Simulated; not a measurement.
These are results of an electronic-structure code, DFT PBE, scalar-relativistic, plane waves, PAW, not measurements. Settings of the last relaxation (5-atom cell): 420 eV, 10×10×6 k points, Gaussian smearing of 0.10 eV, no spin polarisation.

Formation energies are uncorrected and count from the elements' standard states at the same level.

Problem. Suggest a trial structure for a tetragonal metal that holds Li and 1 more element, with a formation energy near −0.24 eV/atom and about 20 Å³ per atom, in a cell of 5 atoms.

Solution. Li3Hg2, space group P4/mmm (No. 123). Li on a site of symmetry mmm has 4 Li at 2.71 Å and 4 Hg at 2.77 Å; around Li on a site of symmetry 4/mmm lie 8 Hg at 3.06 Å; Hg is surrounded by 4 Li at 2.77 Å, 1 Hg at 2.88 Å and 4 Li at 3.06 Å.

Space group P4/mmm (No. 123). a = 3.826 Å, b = 3.826 Å, c = 6.896 Å, α = 90.00°, β = 90.00°, γ = 90.00°
```csv
atom,site,symmetry,x,y,z
Li,2f,mmm.,0.5000,0.0000,0.0000
Li,1d,4/mmm,0.5000,0.5000,0.5000
Hg,2g,4mm,0.0000,0.0000,0.7086
```

| Quantity | Value |
| --- | --- |
| Volume per atom | 20.19 Å³ |
| Density | 6.94 g/cm³ |
| Energy over the elements | −0.24 eV/atom |
| Gap on the 10×10×6 mesh of the 5-atom cell | 0 eV (a metal) |

The cell was found from a structure generator's guess, not taken from experiment. Other answers may fit too; this one was computed.

These runs have no spin–orbit coupling, which can matter for Hg. A structure relaxed within its symmetry needn't be a true minimum.

Wall times with 5 atoms in the input, where recorded: PBE single point, 2.7 s; PBE cell relaxation (3 runs), 32 to 87 s each. They ran on one thread of Arm Neoverse V1. Launch command: `dft run input.yaml --threads 1 --pin off --max-ram 2048MiB --backend cpu --events-out ev --progress --plain --runs-dir out`. The times give a sense of scale, and aren't a controlled comparison. The hosts were shared, so the times are rough. The program was a development build.
